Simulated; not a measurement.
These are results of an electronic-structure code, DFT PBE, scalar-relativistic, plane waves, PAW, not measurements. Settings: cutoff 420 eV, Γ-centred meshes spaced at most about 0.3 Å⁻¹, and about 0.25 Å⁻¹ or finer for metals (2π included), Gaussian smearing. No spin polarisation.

Each guess is relaxed in cell and atoms at zero pressure, on a coarse mesh first where it starts far from rest and then on a converged one. The steps can't lower the symmetry of the start, but it can rise. Energies are static (0 K, no zero-point motion).

Two unrelaxed guesses for Li₃Si₂N:

A.

```
CELL_PARAMETERS angstrom
5.21550 0.00000 0.00000
-2.60775 4.51675 0.00000
0.00000 0.00000 3.01869
ATOMIC_POSITIONS crystal
Li 0.50000 0.00000 0.50000
Li 0.00000 0.50000 0.50000
Li 0.50000 0.50000 0.50000
Si 0.66667 0.33333 0.00000
Si 0.33333 0.66667 0.00000
N 0.00000 0.00000 0.00000
```

B.

```
CELL_PARAMETERS angstrom
2.29413 1.32451 4.05284
-2.29413 1.32451 4.05284
0.00000 -2.64903 4.05284
ATOMIC_POSITIONS crystal
Li 0.50000 0.00000 0.00000
Li 0.00000 0.50000 0.00000
Li 0.00000 0.00000 0.50000
Si 0.61741 0.61741 0.61741
Si 0.38259 0.38259 0.38259
N 0.00000 0.00000 0.00000
```

Question: Where do they end, and which end is lower?

Answer: B ends lower, by 0.45 eV/atom. A: P6/mmm at 11.9 Å³/atom → P6/mmm at 13.2 Å³/atom; B: R-3m at 12.3 Å³/atom → R-3m at 11.8 Å³/atom. Counting Li or Si atoms around N (for each partner element, those within 1.25 times its shortest distance or 1.15 times the sum of covalent radii, where it is the nearest in units of that sum or under 1.3; the shortest distance is added where it is long for a bond), the end of A has N 6 from 2.7 Å and the end of B has N 6. The end of B holds Si–Si pairs (shortest 2.36 Å); in the end of A the shortest Si–Si distance is 2.65 Å, near bonding range too. End of A. Conventional cell: a = 4.594 Å, c = 4.333 Å. Around Li lie 4 Li at 2.30 Å and 4 Si at 2.54 Å; around Si lie 6 Li at 2.54 Å, 3 Si at 2.65 Å and 3 N at 2.65 Å; N has 6 Si at 2.65 Å (long contacts). End of B. Conventional cell: a = 5.057 Å, c = 9.595 Å. Li is surrounded by 2 N at 2.17 Å, 2 Si at 2.49 Å, 4 Li at 2.53 Å and 4 Si at 2.79 Å; Si is surrounded by 1 Si at 2.36 Å, 3 Li at 2.49 Å, 6 Li at 2.79 Å, 3 N at 2.95 Å and 3 Si at 3.04 Å; N is surrounded by 6 Li at 2.17 Å and 6 Si at 2.95 Å.

Ends held by symmetry can be saddle points. Neither end is the lowest form computed: that has space group R-3m (No. 166) and lies 259 meV/atom below the better end. Even the lowest of the cells shown lies +0.20 eV/atom against the elements. Some candidate types were left out of the draw beforehand, so a known form may be missing.
